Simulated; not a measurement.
input.yaml

```yaml
crystal:
  lattice:
    - [2.3386903733, 0.0, 0.0]
    - [0.0, 2.3386903733, 0.0]
    - [0.0, 0.0, 2.3386903733]
  atoms:
    - { symbol: Cr, position: [0.0, 0.0, 0.0] }
hamiltonian:
  xc: pbe
  pseudopotentials:
    kind: paw
    paw:
      Cr: "pseudopotentials/Cr.paw"
basis:
  ecutwfc: 420
  fft_grid_basis: typed
kpoints:
  mp_grid: { grid: [22, 22, 22], shift: [0, 0, 0] }
magnetization:
  spin_polarized: false
scf:
  occupations: { method: fermi_dirac, width: 0.1 }
output:
  write_density: true
  write_potential: true
  elf: true
  volumetric_format: npy
```

Terminal output

```
Engine: dft, x86_64-unknown-linux-gnu
Pseudopotentials: kind: paw
Pseudopotential: Cr, paw, valence charge 14, recommended cutoff 420 eV (normal) 
Functional definition: PBE
  parameter kappa = 0.804
  parameter beta = 0.06672455060314922
  exchange = pbe_x(kappa = kappa, mu = beta*pi^2/3)
  correlation = pbe_c(beta = beta)
Crystal: 1 atoms, lattice volume = 12.791 Å³
Basis set: ecut = 420 eV, 251 PW (Γ)
Bands: 11, of which v1, the nominal top of the filled ones, is band 7 counted from 1 (6 counted from 0)
Symmetry: 48 space group operations
Space group: Pm-3m (ITA 221), of the structure as read, at distance tolerance 2.3e-5 Å
k-points: 364 of 10648
Non-local potential: Cr, projectors of the file, l = 0: 3, l = 1: 2, l = 2: 3, l = 3: 1
PAW form: soft (Blöchl's): semilocal exchange-correlation on the pseudo side does not see the compensation charge
PAW one-centre angular grid: Cr, 590 points (default); XC on 64 Gauss nodes
Initial density: superposition of atomic densities (neutral atoms: chi_scale 0, normalization atom), corrected by the library's trained network
Initial wavefunctions: pseudopotential atomic-orbital guess
Functional: x = pbe(κ = 0.804, μ = 0.2195149727645171), c = pbe(β = 0.06672455060314922)
SCF iter   1: F=—  HF=-3376.729129 eV  |F-HF|=—  |Δ(HF+E_count)|=         —  Δρ=6.06e-3  dr2=2.50e-3  ethr=1.77e-3  ⟨swp⟩=3.8  Hψ=19317  notcnv=0
SCF iter   2: F=—  HF=-3376.729187 eV  |F-HF|=—  |Δ(HF+E_count)|=   5.74e-5  Δρ=2.89e-3  dr2=3.19e-4  ethr=1.79e-5  ⟨swp⟩=1.1  Hψ=7087  notcnv=0
SCF iter   3: F=—  HF=-3376.729397 eV  |F-HF|=—  |Δ(HF+E_count)|=   2.10e-4  Δρ=1.13e-3  dr2=8.37e-5  ethr=2.28e-6  ⟨swp⟩=2.0  Hψ=5296  notcnv=0
SCF iter   4: F=—  HF=-3376.729415 eV  |F-HF|=—  |Δ(HF+E_count)|=   1.79e-5  Δρ=1.81e-4  dr2=2.77e-6  ethr=5.98e-7  ⟨swp⟩=2.1  Hψ=5043  notcnv=0
iter 5 did not close the SCF: its close was put off for the readings that it lacked (scf_convergence_deferred on its scf_iter line)
SCF iter   5: F=-3376.729416 eV  HF=-3376.729416 eV  |F-HF|=3.29e-9  |Δ(HF+E_count)|=   9.64e-7  Δρ=2.60e-5  dr2=4.86e-8  ethr=1.98e-8  ⟨swp⟩=2.0  Hψ=5127  notcnv=0
SCF iter   6: F=-3376.729416 eV  HF=-3376.729416 eV  |F-HF|=2.05e-11  |Δ(HF+E_count)|=   1.10e-8  Δρ=7.47e-7  dr2=2.96e-11  ethr=3.47e-10  ⟨swp⟩=1.0  Hψ=10539  notcnv=0
SCF 1 converged in 6 iterations: F = -3376.729416 eV  dr2 = 2.96e-11
SCF converged after 6 iterations
Free energy (F): -3376.729416 eV
Harris-Foulkes:  -3376.729416 eV  (|F-HF|=2.05e-11)
Internal energy: -3376.684377 eV  (E = F + TS)
E sigma→0 (E₀):  -3376.706897 eV
Entropy (-TS):   -0.045038 eV (-45.038 meV/atom)
Fermi energy:    17.319328 eV
--- Per-component energies (eV) ---
  E_band       = -171.402169
  E_kinetic    = 344.669919
  E_local      = -1332.093473  (includes V_loc(G=0)·N_el)
  E_nonlocal   = 81.536410
  E_hartree    = 577.827657
  E_xc         = -139.407590
  E_vxc        = -177.827548  (∫ρ·V_xc dr)
  E_paw        = -1197.192952  (= ΣΔE_a)
  E_vpaw       = -243.342953  (= ΣTr[D̂ρ^β])
  E_aug_tail   = 0.000327  (compensation charges beyond the density's cutoff)
  E_ewald      = -1712.024675
  E_smearing   = -0.045038  (= −TS)
  E_closure    = -0.000000  (closes the sum)
  Σ components = -3376.729416   (vs F -3376.729416, Δ=0.00e0)
--- Band table (eV; the first three rows and the last of 364) ---
  k-point 0: bands = ["-54.4162", "-25.1703", "-25.1703", "-25.1703", "9.9286", "14.1262", "14.1262", "19.7958", "19.7958", "19.7958", "36.8697"]
  k-point 1: bands = ["-54.4129", "-25.1923", "-25.1685", "-25.1685", "9.9950", "14.1406", "14.1743", "19.7493", "19.7493", "19.7993", "36.1886"]
  k-point 2: bands = ["-54.4032", "-25.2561", "-25.1630", "-25.1630", "10.1908", "14.1829", "14.3165", "19.6156", "19.6156", "19.8097", "34.7412"]
  k-point 363: bands = ["-53.9431", "-25.9170", "-25.9170", "-25.9170", "14.3800", "14.3800", "14.3800", "21.1728", "21.1728", "28.4482", "31.3414"]
```

Launched by

```sh
dft run input.yaml --threads 1 --pin off --max-ram 3584MiB --backend cpu --events-out ev --progress --plain --runs-dir out
```

On 1 thread of Intel(R) Xeon(R) Platinum 8259CL CPU @ 2.50GHz (Skylake/Cascade Lake) (shared host) this took about 7.5 s of wall time and 6.3 s of CPU time.
